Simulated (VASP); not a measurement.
# GaP (P6_3mc) in VASP: single point with PBEsol

Aim: the single point of GaP with PBEsol.

Everything below comes from runs of VASP 6.6.1. Logs are shortened: lines on timing, memory, paths and dates and some standing lists are left out, and cuts for length are marked.

**1. Starting point**

The structure is hexagonal, space group P6_3mc (No. 186). The conventional cell has a = 3.833 Å, b = 3.833 Å, c = 6.318 Å, α = 90.00°, β = 90.00°, γ = 120.00°. Around Ga (site symmetry 3m) lie 4 P at 2.35 to 2.36 Å. P (site symmetry 3m) has 4 Ga at 2.35 to 2.36 Å as nearest neighbours.

The cell was built by a generator and needn't be a form met in nature.

**2. Single point, PBEsol, non-collinear spin, zero start, spin-orbit coupling**

File INCAR:

```
PREC     = Accurate       # precision mode
ENCUT    = 520            # plane-wave cutoff, eV
EDIFF    = 1E-6           # SCF threshold, eV
ISMEAR   = 0              # smearing method
SIGMA    = 0.02           # smearing width, eV
LREAL    = False          # projectors in reciprocal space
LASPH    = True           # aspherical terms in the spheres
NELM     = 150            # most SCF steps
ALGO     = Fast           # electronic algorithm
ISIF     = 2              # what is computed and relaxed
LWAVE    = False          # write WAVECAR
LCHARG   = True           # write CHGCAR
MAGMOM   = 0 0 0 0 0 0 0 0 0 0 0 0 # initial moments
LORBIT   = 11             # projections on sites
LSORBIT  = True           # spin-orbit coupling
GGA_COMPAT= False        
LORBMOM  = True         
GGA      = PS             # functional
LVHAR    = True         
NBANDS   = 50             # bands
```

File KPOINTS:

```
regular mesh
0
Gamma
  9 9 4
```

File POSCAR:

```
GaP
1.0
    3.8333764138      0.0000000000      0.0000000000
   -1.9166882069      3.3198013566      0.0000000000
    0.0000000000      0.0000000000      6.3181193868
Ga P
2 2
Direct
    0.3333333333      0.6666666667      0.0015431868
    0.6666666667      0.3333333333      0.5015431868
    0.3333333333      0.6666666667      0.3754568132
    0.6666666667      0.3333333333      0.8754568132
```

Potentials or basis: VASP PAW PBE potentials, release 64 (Ga_d, P).

Run with:

```console
cat potpaw_PBE.64/Ga_d/POTCAR potpaw_PBE.64/P/POTCAR > POTCAR
mpirun -np 1 vasp_ncl > vasp.out
```

OUTCAR:

```text
PREC = Accurate
   ENCUT = 520
   EDIFF = 1E-6
   ISMEAR = 0
   LREAL = False
   LASPH = True
   NELM = 150
   ISIF = 2
   LORBIT = 11
   LSORBIT = True
   GGA = PS

 ion  position               nearest neighbor table
   1  0.333  0.667  0.002-   4 2.35   4 2.35   4 2.35   3 2.36
   2  0.667  0.333  0.502-   3 2.35   3 2.35   3 2.35   4 2.36
   3  0.333  0.667  0.375-   2 2.35   2 2.35   2 2.35   1 2.36
   4  0.667  0.333  0.875-   1 2.35   1 2.35   1 2.35   2 2.36

  LATTYP: Found a hexagonal cell.
 ALAT       =     3.8333764138
 C/A-ratio  =     1.6481865345

  Lattice vectors:

 A1 = (   3.8333764138,   0.0000000000,   0.0000000000)
 A2 = (  -1.9166882069,   3.3198013566,   0.0000000000)
 A3 = (   0.0000000000,   0.0000000000,   6.3181193868)

Analysis of symmetry for initial positions (statically):
=====================================================================
 Subroutine PRICEL returns:
 Original cell was already a primitive cell.

 Routine SETGRP: Setting up the symmetry group for a
 hexagonal supercell.

 Subroutine GETGRP returns: Found 12 space group operations
 (whereof  6 operations were pure point group operations)
 out of a pool of 24 trial point group operations.

The static configuration has the point symmetry C_3v.
 The point group associated with its full space group is C_6v.

Analysis of symmetry for dynamics (positions and initial velocities):
=====================================================================
 Subroutine PRICEL returns:
 Original cell was already a primitive cell.

 Routine SETGRP: Setting up the symmetry group for a
 hexagonal supercell.

 Subroutine GETGRP returns: Found 12 space group operations
 (whereof  6 operations were pure point group operations)
 out of a pool of 24 trial point group operations.

The dynamic configuration has the point symmetry C_3v.
 The point group associated with its full space group is C_6v.

Analysis of structural, dynamic, and magnetic symmetry:
=====================================================================
 Subroutine PRICEL returns:
 Original cell was already a primitive cell.

 Routine SETGRP: Setting up the symmetry group for a
 hexagonal supercell.

 Subroutine GETGRP returns: Found 12 space group operations
 (whereof  6 operations were pure point group operations)
 out of a pool of 24 trial point group operations.

The overall configuration has the point symmetry C_3v.
 The point group associated with its full space group is C_6v.

 Subroutine INISYM returns: Found 12 space group operations
 (whereof  6 operations are pure point group operations),
 and found     1 'primitive' translations

----------------------------------------------------------------------------------------

                                     Primitive cell

  volume of cell :      80.4047

  direct lattice vectors                    reciprocal lattice vectors
     3.833376414  0.000000000  0.000000000     0.260866633  0.150611421  0.000000000
    -1.916688207  3.319801357  0.000000000     0.000000000  0.301222842  0.000000000
     0.000000000  0.000000000  6.318119387     0.000000000  0.000000000  0.158274945

  length of vectors
     3.833376414  3.833376414  6.318119387     0.301222842  0.301222842  0.158274945

  position of ions in fractional coordinates (direct lattice)
     0.333333333  0.666666667  0.001543187
     0.666666667  0.333333333  0.501543187
     0.333333333  0.666666667  0.375456813
     0.666666667  0.333333333  0.875456813

  ion indices of the primitive-cell ions
   primitive index   ion index
                 1           1
                 2           2
                 3           3
                 4           4

[... 115 lines left out ...]

 Free energy of the ion-electron system (eV)
  ---------------------------------------------------
  ext. energy  EPLUGINS =         0.00000000
  ---------------------------------------------------
  free energy    TOTEN  =       -19.82595526 eV

  energy without entropy =      -19.82595526  energy(sigma->0) =      -19.82595526

 E-fermi :   4.8558     XC(G=0): -10.0473

 val. band max:        4.7668590674   @ k =   0.0000   0.0000   0.0000
 cond. band min:       6.0307087709   @ k =   0.0000   0.0000   0.0000
 fundamental gap:      1.2638497034
 Fermi energy:         4.8557640867

 k-point     1 :       0.0000    0.0000    0.0000
  band No.  band energies     occupation
      1     -10.1805      1.00000
      2     -10.1805      1.00000
      3     -10.1570      1.00000
      4     -10.1570      1.00000
      5     -10.1548      1.00000
      6     -10.1548      1.00000
[... 1213 lines left out ...]
     47       9.8118      0.00000
     48       9.8158      0.00000

 [... further k-points ...]

 [bands above 48 left out]

------------------------ aborting loop because EDIFF is reached ----------------------------------------

  FORCE on cell =-STRESS in cart. coord.  units (eV):
  Direction    XX          YY          ZZ          XY          YZ          ZX
  --------------------------------------------------------------------------------------
  -------------------------------------------------------------------------------------
  Total       -0.0383815     -0.0383815     -0.0313056      0.0000000      0.0000000     -0.0000000
  in kB       -0.7648064     -0.7648064     -0.6238083      0.0000000      0.0000000     -0.0000000
  external PRESSURE =      -0.7178070 kB  Pullay stress =       0.0000000 kB

 VOLUME and BASIS-vectors are now :
 -----------------------------------------------------------------------------
  energy-cutoff  :      520.00
  volume of cell :       80.40
      direct lattice vectors                 reciprocal lattice vectors
     3.833376414  0.000000000  0.000000000     0.260866633  0.150611421  0.000000000
    -1.916688207  3.319801357  0.000000000     0.000000000  0.301222842  0.000000000
     0.000000000  0.000000000  6.318119387     0.000000000  0.000000000  0.158274945

 POSITION                                       TOTAL-FORCE (eV/Angst)
 -----------------------------------------------------------------------------------
     -0.00000      2.21320      0.00975         0.000000      0.000000     -0.000676
      1.91669      1.10660      3.16881        -0.000000     -0.000000     -0.000676
     -0.00000      2.21320      2.37218        -0.000000     -0.000000      0.000676
      1.91669      1.10660      5.53124         0.000000     -0.000000      0.000676
 -----------------------------------------------------------------------------------
    total drift:                               -0.000000     -0.000000     -0.000033

  FREE ENERGIE OF THE ION-ELECTRON SYSTEM (eV)
  ---------------------------------------------------
  free  energy   TOTEN  =       -19.8259552647 eV

  energy  without entropy=      -19.8259552647  energy(sigma->0) =      -19.82595526

 orbital moment (x)

 # of ion     p       d       tot
 ----------------------------------------
  1        -0.000  -0.000  -0.000
  2        -0.000   0.000   0.000
  3        -0.000   0.000  -0.000
  4        -0.000   0.000  -0.000
 ----------------------------------------
           -0.000  -0.000  -0.000

 orbital moment (y)

 # of ion     p       d       tot
 ----------------------------------------
  1        -0.000  -0.000  -0.000
  2         0.000  -0.000   0.000
  3         0.000   0.000   0.000
  4        -0.000   0.000  -0.000
 ----------------------------------------
            0.000  -0.000  -0.000

 orbital moment (z)

 # of ion     p       d       tot
 ----------------------------------------
  1        -0.000  -0.000  -0.000
  2        -0.000  -0.000  -0.000
  3         0.000   0.000   0.000
  4         0.000   0.000   0.000
 ----------------------------------------
           -0.000  -0.000  -0.000

 Spin-Orbit-Coupling matrix elements

 Ion:    1  E_soc:     -0.0118237
 l=   1
     0.0000000    -0.0011090    -0.0011182
    -0.0011090     0.0000000    -0.0011090
    -0.0011182    -0.0011090     0.0000000
 l=   2
     0.0000000    -0.0001708     0.0000000    -0.0001708    -0.0006902
    -0.0001708     0.0000000    -0.0005165    -0.0001692    -0.0001708
     0.0000000    -0.0005165     0.0000000    -0.0005165     0.0000000
    -0.0001708    -0.0001692    -0.0005165     0.0000000    -0.0001708
    -0.0006902    -0.0001708     0.0000000    -0.0001708     0.0000000
 l=   3
     0.0000000     0.0000000     0.0000000     0.0000000     0.0000000     0.0000000     0.0000000
     0.0000000     0.0000000     0.0000000     0.0000000     0.0000000     0.0000000     0.0000000
     0.0000000     0.0000000     0.0000000     0.0000000     0.0000000     0.0000000     0.0000000
     0.0000000     0.0000000     0.0000000     0.0000000     0.0000000     0.0000000     0.0000000
[... 49 lines left out ...]
 l=   2
     0.0000000     0.0000000     0.0000000     0.0000000     0.0000000
     0.0000000     0.0000000     0.0000000     0.0000000     0.0000000
     0.0000000     0.0000000     0.0000000     0.0000000     0.0000000
     0.0000000     0.0000000     0.0000000     0.0000000     0.0000000
     0.0000000     0.0000000     0.0000000     0.0000000     0.0000000
 l=   3
     0.0000000     0.0000000     0.0000000     0.0000000     0.0000000     0.0000000     0.0000000
     0.0000000     0.0000000     0.0000000     0.0000000     0.0000000     0.0000000     0.0000000
     0.0000000     0.0000000     0.0000000     0.0000000     0.0000000     0.0000000     0.0000000
     0.0000000     0.0000000     0.0000000     0.0000000     0.0000000     0.0000000     0.0000000
     0.0000000     0.0000000     0.0000000     0.0000000     0.0000000     0.0000000     0.0000000
     0.0000000     0.0000000     0.0000000     0.0000000     0.0000000     0.0000000     0.0000000
     0.0000000     0.0000000     0.0000000     0.0000000     0.0000000     0.0000000     0.0000000

 total charge

# of ion       s       p       d       tot
------------------------------------------
    1        0.863   0.860  10.014  11.737
    2        0.863   0.860  10.014  11.737
    3        1.016   1.513   0.000   2.530
    4        1.016   1.513   0.000   2.530
--------------------------------------------------
tot          3.760   4.746  20.027  28.533

 magnetization (x)

# of ion       s       p       d       tot
------------------------------------------
    1        0.000   0.000   0.000   0.000
    2        0.000  -0.000   0.000  -0.000
    3       -0.000  -0.000   0.000  -0.000
    4       -0.000   0.000   0.000   0.000
--------------------------------------------------
tot         -0.000   0.000   0.000   0.000

 magnetization (y)

# of ion       s       p       d       tot
------------------------------------------
    1        0.000   0.000   0.000   0.000
    2        0.000   0.000  -0.000  -0.000
    3       -0.000   0.000   0.000  -0.000
    4        0.000   0.000   0.000   0.000
--------------------------------------------------
tot         -0.000   0.000  -0.000  -0.000

 magnetization (z)

# of ion       s       p       d       tot
------------------------------------------
    1       -0.000   0.000   0.000   0.000
    2        0.000  -0.000   0.000  -0.000
    3        0.000  -0.000   0.000  -0.000
    4        0.000  -0.000   0.000  -0.000
--------------------------------------------------
tot          0.000  -0.000   0.000  -0.000
```

Wall time 6.6 min (1 thread of Intel Xeon 6975P-C (Granite Rapids), shared host); peak memory 0.52 GiB.

What came out:

```yaml
Free_energy: -19.8260 eV
Pressure: -0.1 GPa
Net_moment: 0.00 μB per cell
Valence_electrons_inside_the_program's_atomic_spheres: Ga 11.74; P 2.53
```

Moments on the atoms (μB; x, y, z):
```
Ga  0.00 0.00 0.00
Ga  0.00 0.00 0.00
P   0.00 0.00 0.00
P   0.00 0.00 0.00
```

Caveat: the PAW data sets were made with another functional, which shifts forces and pressure a little.
